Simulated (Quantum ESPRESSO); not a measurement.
TiMo:

```
Ti Mo
1.0
     3.16491    0.00000    0.00000
     0.00000    3.16491    0.00000
     0.00000    0.00000    3.16491
Ti Mo
1 1
Direct
  0.50000 0.50000 0.50000
  0.00000 0.00000 0.00000
```

The cell was built by a generator and needn't be a form met in nature.

- Program: Quantum ESPRESSO 7.5
- Task: phonons
- Functional: PBE
- Potentials or basis: SG15 PBE 1.2
- Cutoff: 952 eV
- Density cutoff: 3810 eV
- k mesh: 7 × 7 × 7
- Occupations: cold, width 0.2 eV
- Spin: no spin polarisation
- Mixing beta: 0.5
- Most SCF iterations: 120
- SCF threshold: 4e-10 Ry

Task: Which optical modes does the crystal have at the zone centre, and which show in infrared and Raman spectra?

Result: The optical modes are T1u. Infrared active: T1u. None is Raman active.

Optical modes at Γ, degenerate ones joined:
| cm⁻¹ | components | symmetry | active in |
| --- | --- | --- | --- |
| 239 | 3 | T1u | IR |

Caveat: the mesh is thin for the phonons of a metal.

Timing: the PBE phonon run behind this took 2.2 min of wall time on one thread of Arm Neoverse V1. The host was shared, so the time is rough.
